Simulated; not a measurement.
The calculation used an electronic-structure code, DFT PBE, scalar-relativistic, plane waves, PAW. Cutoff 420 eV, Γ-centred meshes of about 0.25 Å⁻¹ or finer for metals and 0.3 Å⁻¹ for insulators (2π included), Gaussian smearing. No spin polarisation.

Relaxed forms of Tl2CdGeTe4:

Cell 1.

```
Tl Cd Ge Te
1.0
    -4.31340    4.31340    3.59949
     4.31340   -4.31340    3.59949
     4.31340    4.31340   -3.59949
Tl Cd Ge Te
2 1 1 4
Direct
  0.50000 0.00000 0.50000
  0.00000 0.50000 0.50000
  0.00000 0.00000 0.00000
  0.50000 0.50000 0.00000
  0.89637 0.55208 0.00000
  0.44792 0.44792 0.34429
  0.10363 0.10363 0.65571
  0.55208 0.89637 0.00000
```

Cell 2.

```
Tl Cd Ge Te
1.0
     7.57275    0.00000    0.00000
     0.00000    4.32306    0.00000
    -0.05252    0.00000    7.64251
Tl Cd Ge Te
2 1 1 4
Direct
  0.50000 0.00000 0.50000
  0.00000 0.50000 0.50000
  0.50000 0.00000 0.00000
  0.00000 0.50000 0.00000
  0.83966 0.00000 0.78280
  0.67582 0.50000 0.21393
  0.16034 0.00000 0.21720
  0.32418 0.50000 0.78607
```

Cell 3.

```
Tl Cd Ge Te
1.0
    -4.11627    4.11627    4.42379
     4.11627   -4.11627    4.42379
     4.11627    4.11627   -4.42379
Tl Cd Ge Te
2 1 1 4
Direct
  0.00000 0.00000 0.00000
  0.25000 0.75000 0.50000
  0.75000 0.25000 0.50000
  0.50000 0.50000 0.00000
  0.82162 0.86849 0.38376
  0.13151 0.51527 0.95313
  0.56214 0.17838 0.04687
  0.48473 0.43786 0.61624
```

Q: How do gap and energy differ between these forms?

A: Gaps on the mesh: 1.00 eV for cell 3, 0.46 eV for cell 1, none for cell 2. Lowest in energy is cell 1; cell 3 lies 54 meV/atom higher and cell 2 lies 87 meV/atom higher. The widest gap doesn't belong to the lowest form. Counting Te atoms around Cd, Ge and Tl (those within 1.25 times the shortest such distance or 1.15 times the sum of covalent radii, 1.27 where that leaves under three; the shortest distance is added where it exceeds 1.18 times the sum of covalent radii; a slash parts the counts of unlike sites): cell 1 (I-42m, 33.5 Å³/atom) has Tl 8 from 3.6 Å, Cd 4, Ge 4; cell 2 (P2/m, 31.3 Å³/atom) has Tl 6/6 from 3.3 Å, Cd 6, Ge 6; cell 3 (I-4, 37.5 Å³/atom) has Tl 4 from 3.4 Å/8 from 3.8 Å, Cd 4, Ge 4.

Gaps are read on each cell's k mesh and can be smaller between its points; Kohn–Sham gaps at this level usually fall short of measured ones, and a small gap can close altogether. Spin–orbit coupling, which can matter for Te and Tl, is left out. With atoms moved at random, cell 3 ended within 5 meV/atom of its own energy, in a cell of lower symmetry. With atoms moved at random, cell 1 and cell 2 came back. Some structure types and database cells were kept out of the candidates from the start, so a known form may be missing.

Wall-clock times, where recorded: PBE cell relaxation (3 runs, 8 atoms), 41 s to 4 min each on one thread; PBE phonon run, 17 min on 3 threads. They ran on AMD EPYC 9R45 (Zen 5). Launch command of the longest: `dft run input.yaml --threads 3 --pin off --max-ram 7680MiB --backend cpu --events-out ev --progress --plain --runs-dir out`. This isn't a like-for-like benchmark. The hosts were shared, so the times are rough. The program was a development build.
